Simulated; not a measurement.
Computed with DFT PBE, scalar-relativistic, plane waves, PAW. All cells share a 420 eV cutoff and Γ-centred k meshes spaced about 0.3 Å⁻¹ or finer (0.25 for metals, 2π included). No spin polarisation in the final relaxations.

Temperature and zero-point effects are left out. All come from trial cells, and lower structures may exist.

Question: These unrelaxed guesses for Cu3Te3As are each relaxed within their symmetry. Order them by the energy at which they end, lowest first.
A.

```cif
data_structure
_symmetry_space_group_name_H-M 'Immm'
_symmetry_Int_Tables_number 71
_cell_length_a 4.9515
_cell_length_b 7.8759
_cell_length_c 8.6565
_cell_angle_alpha 90.000
_cell_angle_beta 90.000
_cell_angle_gamma 90.000
_cell_volume 337.59
loop_
_atom_site_label
_atom_site_type_symbol
_atom_site_symmetry_multiplicity
_atom_site_Wyckoff_symbol
_atom_site_fract_x
_atom_site_fract_y
_atom_site_fract_z
_atom_site_occupancy
Cu1 Cu 4 g 0.50000 0.74471 0.50000 1
Cu2 Cu 2 c 0.00000 0.00000 0.50000 1
Te1 Te 2 a 0.00000 0.00000 0.00000 1
Te2 Te 4 h 0.00000 0.71810 0.50000 1
As1 As 2 d 0.50000 0.00000 0.50000 1
```

B.

```cif
data_structure
_symmetry_space_group_name_H-M 'Pm'
_symmetry_Int_Tables_number 6
_cell_length_a 6.6820
_cell_length_b 4.0737
_cell_length_c 7.0225
_cell_angle_alpha 90.000
_cell_angle_beta 90.708
_cell_angle_gamma 90.000
_cell_volume 191.14
loop_
_atom_site_label
_atom_site_type_symbol
_atom_site_symmetry_multiplicity
_atom_site_Wyckoff_symbol
_atom_site_fract_x
_atom_site_fract_y
_atom_site_fract_z
_atom_site_occupancy
Cu1 Cu 1 b 0.60413 0.50000 0.14434 1
Cu2 Cu 1 a 0.04433 0.00000 0.30376 1
Cu3 Cu 1 b 0.06966 0.50000 0.88006 1
Te1 Te 1 a 0.94019 0.00000 0.67309 1
Te2 Te 1 a 0.44575 0.00000 0.33202 1
Te3 Te 1 b 0.44197 0.50000 0.81739 1
As1 As 1 b 0.94596 0.50000 0.18266 1
```

C.

```cif
data_structure
_symmetry_space_group_name_H-M 'P4/mmm'
_symmetry_Int_Tables_number 123
_cell_length_a 4.0683
_cell_length_b 4.0683
_cell_length_c 9.2911
_cell_angle_alpha 90.000
_cell_angle_beta 90.000
_cell_angle_gamma 90.000
_cell_volume 153.78
loop_
_atom_site_label
_atom_site_type_symbol
_atom_site_symmetry_multiplicity
_atom_site_Wyckoff_symbol
_atom_site_fract_x
_atom_site_fract_y
_atom_site_fract_z
_atom_site_occupancy
Cu1 Cu 2 g 0.00000 0.00000 0.66575 1
Cu2 Cu 1 c 0.50000 0.50000 0.00000 1
Te1 Te 1 a 0.00000 0.00000 0.00000 1
Te2 Te 2 h 0.50000 0.50000 0.72246 1
As1 As 1 b 0.00000 0.00000 0.50000 1
```

Answer: B (ends in Pm, 0 meV/atom), A (ends in Immm, 88 meV/atom), C (ends in P4/mmm, 132 meV/atom). Even the lowest end lies +0.07 eV/atom against the elements.

These runs have no spin–orbit coupling, which can matter for Te. Cells relaxed within their symmetry can be saddle points. Some structure types and database cells were kept out of the candidates from the start, so a known form may be missing.

Time and hardware: 6 of the runs behind this (PBE cell relaxation; inputs of 7 atoms) took 1.8 to 7.4 min of wall time each (median 5.2 min), on 1 to 4 threads of Arm Neoverse V1. Launch command of the longest: `dft run input.yaml --threads 1 --pin off --max-ram 2560MiB --backend cpu --events-out ev --progress --plain --runs-dir out`. The hosts were shared, so the times are rough. The program was a development build.
